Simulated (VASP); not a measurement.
Runs of VASP 6.6.1 on HRh. The structure is cubic, space group F-43m (No. 216). The conventional cell has a = 4.151 Å, b = 4.151 Å, c = 4.151 Å, α = 90.00°, β = 90.00°, γ = 90.00°. H (site symmetry -43m) is surrounded by 4 Rh at 1.80 Å. Around Rh (site symmetry -43m) lie 4 H at 1.80 Å. The cell was built by a generator and needn't be a form met in nature.

| level | gap on the mesh (eV) | pressure (GPa) | relaxed volume (Å³/atom) |
| --- | --- | --- | --- |
| revPBE | none | 0.0 | (a) |
| revPBE+dDsC | none | 0.0 | 8.62 |
| revPBE+D4 | none | 0.0 | (b) |
| revPBE+D3 | none | 0.0 | 8.52 |
| revPBE+D3(BJ) | none | 0.0 | 8.46 |
| revPBE+D2 | none | 0.0 | 8.68 |

Alike in all rows: task relaxation of cell and atoms; potentials or basis VASP PAW PBE potentials, release 64 (H, Rh_pv); no spin polarisation; cell relaxed; k mesh 11 × 11 × 11; cutoff (eV) 600; smearing fermi-dirac 0.05 eV.

**Question.** Fill in the values left out.

**Answer.** (a) 9.02; (b) 8.45.

Caveats: the PAW data sets were made with another functional, which shifts forces and pressure a little; pairwise dispersion overbinds metals, which lowers pressure and volume (some runs); atom-pairwise D2, TS and ULG terms overbind metals (some runs).

A k mesh can miss the band edges, and the runs leave out spin-orbit coupling on Rh.

A gap of «none» marks a metal or a gap under the smearing width.

Cost: 6 timed runs behind this (inputs of 2 atoms) took 12 to 21 s of wall time each (median 14 s), on one MPI rank of Intel Xeon 6975P-C (Granite Rapids). For example: revPBE+D3(BJ) cell relaxation, 12 s; revPBE+D3 cell relaxation, 13 s; revPBE cell relaxation, 14 s; revPBE+D2 cell relaxation, 14 s; revPBE+D4 cell relaxation, 15 s. Each time covers all that its run computed. The hosts were shared with other jobs, which can slow a run.
